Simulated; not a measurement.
## Mo₂W under compression: one row to predict

The structure comes from a proposed guess, relaxed at this level; another structure or a mixture of phases may lie lower.

Method: DFT PBE, scalar-relativistic, plane waves, PAW. Settings of the last relaxation (3-atom cell): 420 eV, 16×16×16 k points, Gaussian smearing of 0.10 eV, no spin polarisation.

```
CELL_PARAMETERS angstrom
-1.58400 1.58400 4.75390
1.58400 -1.58400 4.75390
1.58400 1.58400 -4.75390
ATOMIC_POSITIONS crystal
Mo 0.33331 0.33331 0.00000
Mo 0.66669 0.66669 0.00000
W 0.00000 0.00000 0.00000
```

The cell was set to several volumes, with shape and atoms relaxed at each where symmetry leaves them free. Pressure is positive in compression, and energies count from the lowest row. No row has a gap on its mesh.

```tsv
row	V (Å³/atom)	P (GPa)	ΔE (meV/atom)
1	13.995	45.55	242.8
2	14.472	31.35	128.9
3	14.949	?	?
4	15.427	8.86	12.8
5	15.904	-0.02	0.0
6	16.381	-7.62	11.7
7	16.858	-14.11	44.3
8	17.494	-21.31	115.2
```

Question: Find B = −V·ΔP/ΔV from rows 4 and 6 and from rows 1 and 2, and from the two its slope B′ and its value B0 at zero pressure.

Answer: Rows 4 and 6 give −(15.427 + 16.381)/2 × (-7.62 − (8.86))/(16.381 − 15.427) = 274.7 GPa at a mean pressure of 0.62 GPa. Rows 1 and 2 give −(13.995 + 14.472)/2 × (31.35 − (45.55))/(14.472 − 13.995) = 423.7 GPa at a mean pressure of 38.45 GPa. So B′ = (423.7 − 274.7)/(38.45 − (0.62)) = 3.94 and B0 = 274.7 − 3.94 × (0.62) = 272.3 GPa. A third-order Birch–Murnaghan fit to all the energies gives B0 = 273.2 GPa and B′ = 4.2.

Question: Estimate the pressure and energy of row 3.

Answer: From row 5, V0 = 15.904 × (1 + (-0.02)/272.3) = 15.903 Å³/atom. Murnaghan's form P = (B0/B′)·[(V0/V)^B′ − 1] gives (272.3/3.94) × [(15.903/14.949)^3.94 − 1] = 19.08 GPa; the computed pressure is 19.23 GPa, so the estimate is off by -0.15 GPa. The work of compression from row 4, with the mean of the two pressures, gives ΔE = 12.8 + (19.08 + 8.86)/2 × (15.427 − 14.949)/160.2 × 1000 = 54.5 meV/atom (1 eV/Å³ = 160.2 GPa); the computed value is 54.2 meV/atom.

These runs have no spin–orbit coupling, which can matter for W. All volumes keep the k mesh of the relaxed cell. A later test with randomly moved atoms came back to the same energy, though modes that don't fit the test's cell weren't probed.

Wall time of the runs with 3 atoms in the input, where recorded: PBE cell relaxation (2 runs), 50 s to 2.5 min each; PBE fixed-volume relaxation (7 runs), 2.1 to 2.8 min each. They ran on one thread of Intel Xeon at 2.5 GHz (Skylake/Cascade Lake). Launch command: `dft run input.yaml --threads 1 --pin off --max-ram 2560MiB --backend cpu --events-out ev --progress --plain --runs-dir out`. The times give a sense of scale, and aren't a controlled comparison. The hosts were shared, so the times are rough. The program was a development build.
